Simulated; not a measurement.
The calculation used DFT PBE, scalar-relativistic, plane waves, PAW. Settings: cutoff 420 eV, Γ-centred meshes spaced at most about 0.3 Å⁻¹, and about 0.25 Å⁻¹ or finer for metals (2π included), Gaussian smearing. No spin polarisation.

These are static total energies at zero pressure.

Compare these two cells of Sc3Ga2As, each relaxed at this level.

A.

```yaml
crystal:
  lattice:
    - [3.60298, 0.00000, 0.00000]
    - [-1.80149, 3.12027, 0.00000]
    - [0.00000, 0.00000, 22.86323]
  atoms:
    - { symbol: Sc, position: [0.66667, 0.33333, 0.32483] }
    - { symbol: Sc, position: [0.33333, 0.66667, 0.82483] }
    - { symbol: Sc, position: [0.33333, 0.66667, 0.67517] }
    - { symbol: Sc, position: [0.66667, 0.33333, 0.17517] }
    - { symbol: Sc, position: [0.00000, 0.00000, 0.50000] }
    - { symbol: Sc, position: [0.00000, 0.00000, 0.00000] }
    - { symbol: Ga, position: [0.33333, 0.66667, 0.41238] }
    - { symbol: Ga, position: [0.66667, 0.33333, 0.91238] }
    - { symbol: Ga, position: [0.33333, 0.66667, 0.08762] }
    - { symbol: Ga, position: [0.66667, 0.33333, 0.58762] }
    - { symbol: As, position: [0.00000, 0.00000, 0.75000] }
    - { symbol: As, position: [0.00000, 0.00000, 0.25000] }
```

B.

```yaml
crystal:
  lattice:
    - [3.48268, 0.00000, 0.00000]
    - [0.00000, 3.48268, 0.00000]
    - [0.00000, 0.00000, 9.46403]
  atoms:
    - { symbol: Sc, position: [0.50000, 0.50000, 0.15818] }
    - { symbol: Sc, position: [0.50000, 0.50000, 0.50000] }
    - { symbol: Sc, position: [0.50000, 0.50000, 0.84182] }
    - { symbol: Ga, position: [0.00000, 0.00000, 0.33675] }
    - { symbol: Ga, position: [0.00000, 0.00000, 0.66325] }
    - { symbol: As, position: [0.00000, 0.00000, 0.00000] }
```

Question: Which form is favoured at zero pressure, and by what margin per atom?

Answer: B is lower, by 42 meV/atom. A has space group P6_3/mmc (No. 194), 21.4 Å³/atom and no gap on its mesh; B has space group P4/mmm (No. 123), 19.1 Å³/atom and no gap. Counting Ga or Sc atoms around As (for each partner element, those within 1.25 times its shortest distance or 1.15 times the sum of covalent radii, where it is the nearest in units of that sum or under 1.3), A has As 6 and B has As 8. The denser one is the lower, and pressure would at first widen the difference. In A, Sc on a site of symmetry 3m has 3 As at 2.69 Å, 3 Ga at 2.89 Å and 7 Sc at 3.42–3.60 Å; Ga has 6 Sc at 2.89 Å; As has 6 Sc at 2.69 Å; 1 more site not described. In B, Sc on a site of symmetry 4mm is surrounded by 4 As at 2.88 Å, 4 Ga at 2.99 Å, 1 Sc at 2.99 Å, 1 Sc at 3.24 Å and 4 Sc at 3.48 Å; Ga has 8 Sc at 2.91–2.99 Å, 1 Ga at 3.09 Å, 1 As at 3.19 Å and 4 Ga at 3.48 Å; around As lie 8 Sc at 2.88 Å, 2 Ga at 3.19 Å and 4 As at 3.48 Å; 1 more site not described. Both come from invented guesses.

Cells relaxed within their symmetry can be saddle points.
